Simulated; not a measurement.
These are results of an electronic-structure code, DFT PBE, scalar-relativistic, plane waves, PAW, and for the lanthanide a 4f-in-core norm-conserving potential, not measurements. Settings: cutoff 770 eV, Γ-centred meshes spaced at most about 0.3 Å⁻¹, and about 0.25 Å⁻¹ or finer for metals (2π included), Gaussian smearing. No spin polarisation.

These are static total energies at zero pressure.

Two relaxed structures of Cs4ErTe:

A.

```yaml
crystal:
  lattice:
    - [5.25292, 0.00000, 0.00000]
    - [-2.62646, 4.54916, 0.00000]
    - [0.00000, 0.00000, 19.59673]
  atoms:
    - { symbol: Cs, position: [0.33333, 0.66667, 0.84321] }
    - { symbol: Cs, position: [0.33333, 0.66667, 0.40038] }
    - { symbol: Cs, position: [0.66667, 0.33333, 0.59962] }
    - { symbol: Cs, position: [0.66667, 0.33333, 0.15679] }
    - { symbol: Er, position: [0.00000, 0.00000, 0.00000] }
    - { symbol: Te, position: [0.00000, 0.00000, 0.50000] }
```

B.

```yaml
crystal:
  lattice:
    - [-5.74202, 5.74202, 3.04586]
    - [5.74202, -5.74202, 3.04586]
    - [5.74202, 5.74202, -3.04586]
  atoms:
    - { symbol: Cs, position: [0.91008, 0.41008, 0.82016] }
    - { symbol: Cs, position: [0.58992, 0.08992, 0.17984] }
    - { symbol: Cs, position: [0.08992, 0.91008, 0.50000] }
    - { symbol: Cs, position: [0.41008, 0.58992, 0.50000] }
    - { symbol: Er, position: [0.50000, 0.50000, 0.00000] }
    - { symbol: Te, position: [0.00000, 0.00000, 0.00000] }
```

**Question.** Which form is favoured at zero pressure, and by what margin per atom?

**Answer.** B is lower, by 137 meV/atom. A has space group P-3m1 (No. 164), 78.0 Å³/atom and no gap on its mesh; B has space group I422 (No. 97), 66.9 Å³/atom and no gap. Counting Cs or Er atoms around Te (for each partner element, those within 1.25 times its shortest distance or 1.15 times the sum of covalent radii, where it is the nearest in units of that sum or under 1.3; a plus sign parts groups by distance over the sum of covalent radii), A has Te 6 and B has Te 2+8. The denser one is the lower, and pressure would at first widen the difference. Both come from invented guesses.

These runs have no spin–orbit coupling, which can matter for Te. Cells relaxed within their symmetry can be saddle points.

The lanthanide is trivalent by construction, without f bands, f moments or other valences.
